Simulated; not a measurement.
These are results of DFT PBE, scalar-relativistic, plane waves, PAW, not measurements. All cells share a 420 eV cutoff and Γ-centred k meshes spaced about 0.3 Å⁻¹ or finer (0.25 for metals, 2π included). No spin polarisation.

Relaxed structures of Si2Sn5, with energies over the first row. Coordination counts Sn atoms around Si (those within 1.25 times the shortest such distance or 1.15 times the sum of covalent radii; a plus sign parts nearer from farther groups; the shortest distance is added where it exceeds 1.18 times the sum of covalent radii; a slash parts the counts of unlike sites).

```csv
#,form,sites,V (Å³/atom),coordination,ΔE (meV/atom)
1,I4/mmm,"Si 4c; Sn 8h, 2a",25.1,Si 4,0
2,P4mm,"Si 1a, 1b; Sn 2c, 2c, 1a",25.9,Si 4+4 from 3.0 Å/8,20
3,R-3m,"Si 3a, 3b; Sn 6c, 9d",25.7,Si 2+6/12 from 3.3 Å,102
4,P4mm,"Si 1b, 1b; Sn 2c, 2c, 1b",30.8,Si 5/8,104
5,P6/mmm,"Si 2c; Sn 4h, 1b",28.6,Si 2,113
```

A further structure, relaxed alike:

```
Si Sn
1.0
     4.20637    0.00000    0.00000
     0.00000    4.20637    0.00000
     0.00000    0.00000   10.61503
Si Sn
2 5
Direct
  0.00000 0.50000 0.86827
  0.50000 0.00000 0.86827
  0.00000 0.50000 0.60702
  0.50000 0.00000 0.60702
  0.00000 0.50000 0.30846
  0.50000 0.00000 0.30846
  0.50000 0.50000 0.05133
```

Task: Where does it fall in the ranking, and at what energy?

Result: It falls between rows 2 and 3, 39 meV/atom above row 1, with space group P4mm (No. 99) and 26.8 Å³/atom. Counting Sn atoms around Si, this cell has Si 3 and row 1 has Si 4. Around Si lie 3 Sn at 2.77–2.86 Å and 4 Si at 2.97 Å; Sn on a site of symmetry 2mm is surrounded by 1 Si at 2.77 Å, 4 Sn at 2.97 Å and 1 Sn at 3.17 Å; Sn on a second site of symmetry 2mm has 4 Sn at 2.97 Å, 1 Sn at 3.17 Å and 2 Sn at 3.45 Å; Sn on a site of symmetry 4mm is surrounded by 4 Si at 2.86 Å and 4 Sn at 3.45 Å.

Even the lowest cell shown lies +0.29 eV/atom against the elements' standard structures at this level. For metals, differences of a few meV/atom aren't resolved. Row 1 has imaginary phonons (to 30i cm⁻¹ on its k mesh, which matters in a metal), so it may be a saddle point. Other cells relaxed within their symmetry can be saddle points. Some candidate types were left out of the draw beforehand, so a known form may be missing.

Wall time of the runs, where recorded: PBE cell relaxation (6 runs, 7 atoms), 64 s to 4.4 min each on one thread; PBE phonon run, 6.6 min on 3 threads. They ran on Intel Xeon Platinum 8259CL (Skylake/Cascade Lake). Launch command of the longest: `dft run input.yaml --threads 3 --pin off --max-ram 7680MiB --backend cpu --events-out ev --progress --plain --runs-dir out`. The times give a sense of scale, and aren't a controlled comparison. The hosts were shared, and the program was a development build.
